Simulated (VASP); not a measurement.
# BP, relaxation of the cell: which settings are enough?

BP, F-43m (no. 216), 2 atoms in the cell. AM05; PAW potentials P, B (PBE set). VASP 6.6.1. The cell is changed on purpose: volume scaled by 1.1.

Wanted: cell volume within 0.2 %; lattice lengths within 0.1 %; shortest distances from each atom, periodic images included within 0.005 Å.

What the run is for: cell.

Caution: several EDIFFG values stop at the same step here, so the series hardly tests them.

The series start from Plane-wave cutoff (eV): 480; k-point mesh: 7 × 7 × 7; Relaxation passes: 2; Ionic threshold (EDIFFG): -0.005; Electronic threshold (eV): 1e-6; Precision mode (PREC): Accurate; Relaxation algorithm: IBRION=2 POTIM=0.5. Each series keeps the choices made before it, and each single choice may use up half of a tolerance. Times cover all steps of a run.

## Plane-wave cutoff (eV)

| Plane-wave cutoff (eV) | Cell volume (Å³) | Lattice lengths, largest deviation against the largest value | Shortest distances from each atom, periodic images included, largest deviation (Å) |
|---|---|---|---|
| 320 | 23 | 0.12 % | 0.0024 |
| 370 | 23.06 | 0.033 % | 0.0006 |
| 420 | 23.08 | 0.00031 % | 0.0000 |
| 480 | 23.08 | 0.0063 % | 0.0001 |
| 560 | 23.08 | 0.0053 % | 0.0001 |
| 670 (reference) | 23.08 | 0 % | 0.0000 |

Chosen: 370, the loosest value from which every tighter one stays within half of the tolerance.

## k-point mesh

| k-point mesh | Cell volume (Å³) | Lattice lengths, largest deviation against the largest value | Shortest distances from each atom, periodic images included, largest deviation (Å) | Time (s) |
|---|---|---|---|---|
| 4 × 4 × 4 | 23.22 | 0.23 % | 0.0046 | 14 |
| 5 × 5 × 5 | 23.11 | 0.079 % | 0.0015 | 15 |
| 7 × 7 × 7 | 23.06 | 0.0097 % | 0.0002 | 18 |
| 8 × 8 × 8 | 23.06 | 0.0031 % | 0.0001 | 20 |
| 10 × 10 × 10 (reference) | 23.05 | 0 % | 0.0000 | 25 |

Chosen: 7 × 7 × 7.

## Relaxation passes

| Relaxation passes | Cell volume (Å³) | Lattice lengths, largest deviation against the largest value | Shortest distances from each atom, periodic images included, largest deviation (Å) | Time (s) |
|---|---|---|---|---|
| 1 | 23.08 | 0.031 % | 0.0006 | 14 |
| 2 | 23.06 | 0 % | 0.0000 | 18 |
| 3 (reference) | 23.06 | 0 % | 0.0000 | 20 |

Chosen: 1.

## Ionic threshold (EDIFFG)

| Ionic threshold (EDIFFG) | Cell volume (Å³) | Lattice lengths, largest deviation against the largest value | Shortest distances from each atom, periodic images included, largest deviation (Å) | Time (s) |
|---|---|---|---|---|
| -0.05 | 23.1 | 0.019 % | 0.0004 | 9.6 |
| -0.02 | 23.1 | 0.019 % | 0.0004 | 9.9 |
| -0.01 | 23.1 | 0.019 % | 0.0004 | 10 |
| -0.005 | 23.08 | 0 % | 0.0000 | 14 |
| -0.002 (reference) | 23.08 | 0 % | 0.0000 | 14 |

Chosen: -0.05.

The chosen run and the next tighter one took the same steps, so the threshold itself isn't tested here.

## Electronic threshold (eV)

| Electronic threshold (eV) | Cell volume (Å³) | Lattice lengths, largest deviation against the largest value | Shortest distances from each atom, periodic images included, largest deviation (Å) | Time (s) |
|---|---|---|---|---|
| 0.0001 | 23.09 | 0.0022 % | 0.0001 | 8.8 |
| 1e-5 | 23.1 | 0 % | 0.0000 | 9.3 |
| 1e-6 | 23.1 | 0 % | 0.0000 | 9.6 |
| 1e-7 (reference) | 23.1 | 0 % | 0.0000 | 10 |

Chosen: 0.0001.

## Precision mode (PREC)

| Precision mode (PREC) | Cell volume (Å³) | Lattice lengths, largest deviation against the largest value | Shortest distances from each atom, periodic images included, largest deviation (Å) | Time (s) |
|---|---|---|---|---|
| Normal | 23.09 | 0 % | 0.0000 | 5.4 |
| Accurate (reference) | 23.09 | 0 % | 0.0000 | 8.8 |

Chosen: Normal.

## Relaxation algorithm

| Relaxation algorithm | Cell volume (Å³) | Lattice lengths, largest deviation against the largest value | Shortest distances from each atom, periodic images included, largest deviation (Å) | Time (s) |
|---|---|---|---|---|
| IBRION=2 POTIM=0.5 | 23.09 | 0 % | 0.0000 | 5.4 |
| IBRION=2 POTIM=0.2 | 23.16 | 0.091 % | 0.0018 | 5.4 |
| IBRION=1 POTIM=0.5 | 23.09 | 0.0072 % | 0.0001 | 6.3 |
| IBRION=1 POTIM=0.2 | 23.01 | 0.13 % | 0.0025 | 5.3 |

Chosen: IBRION=2 POTIM=0.5; no other choice that stays within half of the tolerance saves 30 % of the time.

## All choices together

| Input | Cell volume (Å³) | Lattice lengths, largest deviation against the largest value | Shortest distances from each atom, periodic images included, largest deviation (Å) |
|---|---|---|---|
| the program's defaults (naive) | 23.04 | 0.05 % | 0.0010 |
| chosen settings | 23.09 | 0.026 % | 0.0005 |
| reference settings throughout | 23.08 | 0 % | 0.0000 |

The tolerance is met.

Values of the reference run: Lattice lengths: 3.196, 3.196, 3.196 Å; Shortest distances from each atom, periodic images included: 1.957, 1.957, 1.957, 1.957, 1.957, 1.957, 1.957, 1.957 Å.

## The input

INCAR.step1:
```
SYSTEM = BP
GGA = AM
ISMEAR = 0
SIGMA = 0.03
LWAVE = .FALSE.
LCHARG = .FALSE.
NSW = 80
PREC = Normal
LASPH = .TRUE.
LREAL = .FALSE.
ALGO = Normal
EDIFF = 1E-4
NELM = 120
GGA_COMPAT = .FALSE.
IBRION = 2
ISIF = 3
EDIFFG = -0.05
NELMIN = 4
ENCUT = 370
EFERMI = MIDGAP
POTIM = 0.5
```

INCAR.step2, as INCAR.step1 but for:
```
- NSW = 80
- IBRION = 2
- ISIF = 3
- EDIFFG = -0.05
- NELMIN = 4
- POTIM = 0.5
+ ISIF = 2
```

KPOINTS:
```
Automatic mesh
0
Gamma
  7 7 7
  0 0 0
```

POSCAR.step1:
```
BP
1.0
    0.0000000000      2.3422435820      2.3422435820
    2.3422435820      0.0000000000      2.3422435820
    2.3422435820      2.3422435820      0.0000000000
P B
1 1
Direct
    0.7500000000      0.7500000000      0.7500000000
    0.0000000000      0.0000000000      0.0000000000
```

Commands (each step's output is kept before the next begins):
```
cat potpaw_PBE.64/P/POTCAR potpaw_PBE.64/B/POTCAR > POTCAR
cp INCAR.step1 INCAR
cp POSCAR.step1 POSCAR
mpirun -np 1 vasp_std > vasp.out
cp CONTCAR POSCAR
cp INCAR.step2 INCAR
mpirun -np 1 vasp_std > vasp.out
```

The naive input happens to agree within the tolerance here, in 2.7 s.

The chosen input took VASP 6.6.1 5.4 s on 1 core (AMD EPYC 9R45 (Zen 5)), a shared host.

## An input that fails: cutoff far too low, on coarse grids (PREC = Low)

It runs to its end, but against the unchanged starting input it is off by 3.2 % in the cell volume, 1.1 % in the lattice lengths, 0.0212 Å in the shortest distances from each atom, periodic images included.

Changes against the starting input:
```
(all steps)
- PREC = Accurate
- NELM = 120
- ENCUT = 480
+ PREC = Low
+ NELM = 74
+ ENCUT = 220
```
